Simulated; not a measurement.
# AgO, a known structure type with other elements, at an estimated volume

```xyz
4
Lattice="2.5746 1.8910 0.0000 2.5746 -1.8910 0.0000 0.9347 0.0000 -5.5675" Properties=species:S:1:pos:R:3 pbc="T T T"
Ag    1.2873    0.9455    0.0000
Ag    1.7546   -0.9455   -2.7838
O     3.2756   -0.3026   -4.1756
O     2.8083    0.3026   -1.3919
```

Level: PBEsol, no spin polarisation; 420 eV; 9×9×5 Γ-centred mesh; fermi-dirac occupations (width 0.1049 eV); the program, fixed geometry.

**Stress.** The pressure is -2.9 GPa (compression positive), so with the atoms held at these fractions the cell would first shrink. The principal stresses -4.8, -2.3, -1.6 GPa differ, so its shape would change too.
**Charges.** Bader charges in e: Ag +0.85, O -0.85. In the mean Ag gives up most and O takes most.
**Formation energy.** -0.09 eV an atom against the elements' usual phases (free molecules for gases, crystals otherwise, with no correction for O₂ or N₂), so it is bound against them; other compounds may still compete. Relaxing would lower it.
**Electronic structure.** It is a metal, with about 1.7 states/eV a cell as the mean within 0.25 eV of the Fermi level, mostly O p (52 %) and Ag d (41 %).
**Forces.** The largest is on O3 (and as large on other atoms): 0.30 eV/Å, components (0.00, 0.30, 0.00). It makes 54° with the line to a nearest neighbour, Ag2 at 2.15 Å.

Origin: a known structure type with other elements, at an estimated volume, so it need not be a known compound. Caveats: many states at the Fermi level without spin polarisation, so a magnetic state may lie lower.

Run time: the run behind this (4 atoms in its input) needed 43 s of wall time on one thread (processor not recorded). The program was a development build.
